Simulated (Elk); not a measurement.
# A metal with nuclear charge 78.00 (Pt)

Elk 11.2.3 (with local patches), all-electron APW+lo, PBE, scalar-relativistic bands, R·Kmax = 7.5, lmax = 8, energies extrapolated to zero smearing, Fermi–Dirac smearing of 0.054 eV, spheres of 2.40 bohr, meshes bcc 17×17×17, fcc 17×17×17, hcp 16×16×9; all structures at 14.72 Å³/atom, hcp at c/a = 1.62. For eight real non-magnetic metals such differences agreed with a second LAPW code within 2 meV/atom on the same meshes, but the meshes themselves leave up to 10 meV/atom. N(EF) comes from the interpolated density of states. The volume was set, not relaxed.

```csv
structure,"E − E(bcc, no spin) (meV/atom)","N(EF), interpolated DOS (states/eV/atom)"
bcc,0.0,?
fcc,-116.6,1.59
hcp,-22.2,?
```

Fill in "N(EF), interpolated DOS (states/eV/atom)" for the row "bcc".

0.98.

Fill in "N(EF), interpolated DOS (states/eV/atom)" for the row "hcp".

1.79.

Run times: 3 timed runs behind this took 53 s to 2.3 min of wall time each, on one thread of Arm Neoverse N1. Launch command: `OMP_NUM_THREADS=1 elk`. The hosts were shared with other jobs.
